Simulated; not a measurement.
All numbers below come from an electronic-structure code, DFT PBE, scalar-relativistic, plane waves, PAW. All cells share a 420 eV cutoff and Γ-centred k meshes spaced at most about 0.3 Å⁻¹ (about 0.25 or finer for metals, 2π included). No spin polarisation.

These are static total energies at zero pressure.

Question: Order these relaxed structures of Hf4Te by energy, lowest first, with the energy over the lowest of them.
A.

```
CELL_PARAMETERS angstrom
3.41617 0.00000 0.00000
-1.70808 2.95849 0.00000
0.00000 0.00000 11.55037
ATOMIC_POSITIONS crystal
Hf 0.66667 0.33333 0.81034
Hf 0.33333 0.66667 0.18966
Hf 0.66667 0.33333 0.39192
Hf 0.33333 0.66667 0.60808
Te 0.00000 0.00000 0.00000
```

B.

```
CELL_PARAMETERS angstrom
3.41318 0.00000 0.00000
-1.70659 2.95590 0.00000
0.00000 0.00000 23.00415
ATOMIC_POSITIONS crystal
Hf 0.33333 0.66667 0.55397
Hf 0.66667 0.33333 0.44603
Hf 0.33333 0.66667 0.34384
Hf 0.33333 0.66667 0.15616
Hf 0.66667 0.33333 0.65616
Hf 0.66667 0.33333 0.84384
Hf 0.66667 0.33333 0.05398
Hf 0.33333 0.66667 0.94603
Te 0.00000 0.00000 0.25000
Te 0.00000 0.00000 0.75000
```

C.

```
CELL_PARAMETERS angstrom
-3.22950 3.22950 3.22950
3.22950 -3.22950 3.22950
3.22950 3.22950 -3.22950
ATOMIC_POSITIONS crystal
Hf 0.00000 0.00000 0.50000
Hf 0.00000 0.50000 0.00000
Hf 0.50000 0.00000 0.00000
Hf 0.50000 0.50000 0.50000
Te 0.00000 0.00000 0.00000
```

Answer: B (0 meV/atom), A (58 meV/atom), C (842 meV/atom). Forms: B P6_3/mmc; A P-3m1; C Im-3m. Counting Hf atoms around Te (those within 1.25 times the shortest such distance or 1.15 times the sum of covalent radii, 1.27 where that leaves under three): B has Te 6; A has Te 6; C has Te 8. All come from invented guesses. The lowest form computed isn't among them: it has space group P4/nmm (No. 129), 24.3 Å³/atom and lies 55 meV/atom below the best shown.

These runs have no spin–orbit coupling, which can matter for Hf and Te. Cells relaxed within their symmetry can be saddle points. Some types were kept out of the candidates beforehand, so the set may lack a known form.
